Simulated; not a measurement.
# ThCr2Si2-type CaFe2P2: a workflow

**The experiment.** The Crystallography Open Database holds a cell as deposited of tetragonal CaFe2P2 (space group I4/mmm), temperature not stated (1980): a, c = 3.855, 9.985 Å, 14.84 Å³/atom.

Level of theory: DFT, PBE, scalar-relativistic, collinear spin; plane waves to 420 eV with PAW datasets, Γ-centred 10×10×10 mesh, 0.05 eV Gaussian smearing; PAW files: the program's generated set soft_2.

The start was a prototype's sites filled with these elements; the Crystallography Open Database holds the compound in this structure.

The start, 1 % over the database's volume:

```yaml
crystal:
  lattice:
    - [-1.92682, 1.92682, 5.04598]
    - [1.92682, -1.92682, 5.04598]
    - [1.92682, 1.92682, -5.04598]
  atoms:
    - { symbol: Ca, position: [0.00000, 0.00000, 0.00000] }
    - { symbol: Fe, position: [0.75000, 0.25000, 0.50000] }
    - { symbol: Fe, position: [0.25000, 0.75000, 0.50000] }
    - { symbol: P, position: [0.37400, 0.37400, 0.00000] }
    - { symbol: P, position: [0.62600, 0.62600, 0.00000] }
```

Starting moments (μB, in the order of the atoms): 0.0, 2.5, 2.5, 0.0, 0.0.

The runs in order:

```
run  level    k-mesh                    kind  V (Å³/atom)  P (GPa)  E − E(final) (meV/atom)  gap on the mesh (eV)
  1    PBE  10×10×10  cell and atoms relaxed        14.52      0.0                      0.0                 metal
```

The final structure (symmetry read at 0.01 Å). Symmetry: I4/mmm, No. 139, tetragonal system. Conventional cell: a = 3.827 Å, b = 3.827 Å, c = 9.915 Å, α = 90.00°, β = 90.00°, γ = 90.00°. Ca (site symmetry 4/mmm) has 8 P at 3.04 Å and 8 Fe at 3.13 Å as nearest neighbours. Around Fe (site symmetry -4m2) lie 4 P at 2.20 Å. P (site symmetry 4mm) is surrounded by 4 Fe at 2.20 Å. (Shells end 15 % past the nearest neighbour.)

- None of 6 magnetic starts ended more than 0.5 meV/atom under the solution without spin polarisation.
- At the final geometry the gap, band path included, is zero (metallic) and no site carries a moment.
- Against the elements' standard states, run alike and uncorrected, the formation energy is -0.87 eV/atom.
- The runs in the table took roughly 7 core-minutes.

**Against experiment.** PBE gives 3.827, 9.915 Å and 14.52 Å³/atom, −2.1 % in volume (−0.7 % in length) from the database's cell. PBE more often overestimates volumes; a smaller cell is partly the thermal expansion and zero-point motion that the static lattice lacks. The database's entry may also be off.

Hardware for the timed runs behind this: 4 threads of AMD EPYC 7R43 (Zen 3). The hosts were shared with other jobs. The program was a development build.
